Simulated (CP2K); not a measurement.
Crystal: SnS.

```
CELL_PARAMETERS angstrom
3.23459 0.00000 0.00000
-1.10854 3.03871 0.00000
0.00000 0.00000 5.19418
ATOMIC_POSITIONS crystal
Sn 0.00000 0.00000 0.00000
S 0.50000 0.50000 0.50000
```

The cell was built by a generator and needn't be a form met in nature.

Base run:

* Program: CP2K 2026.2
* Functional: PBEsol
* Potentials or basis: POTENTIAL_UZH Sn GTH-PBE-q4, S GTH-PBE-q6; TZVP-MOLOPT-PBE-GTH basis
* Density cutoff: 9184 eV
* k mesh: 9 × 9 × 5
* Occupations: fermi-dirac, width 0.05 eV
* Spin: no spin polarisation

Its results: band gap on the k mesh none (metal or under the smearing width); pressure -6.7 GPa.

Question: The run is repeated on the same cell with these changes: functional from PBEsol to optB88-vdW. What comes out?

Answer: Band gap on the k mesh none (metal or under the smearing width); pressure -3.3 GPa.

Caveats: the potentials were made for another functional, which shifts forces and pressure; the basis of atomic orbitals isn't converged, which shifts pressures, moduli and gaps.

Run times: of two timed runs behind this (inputs of 2 atoms), the shorter needed 13 s of wall time and the longer 15 s, on one thread of Arm Neoverse V2. Launch command: `OMP_NUM_THREADS=1 cp2k.psmp -i sns_charges.inp -o sns_charges.out`. The hosts were shared with other jobs, which can slow a run.
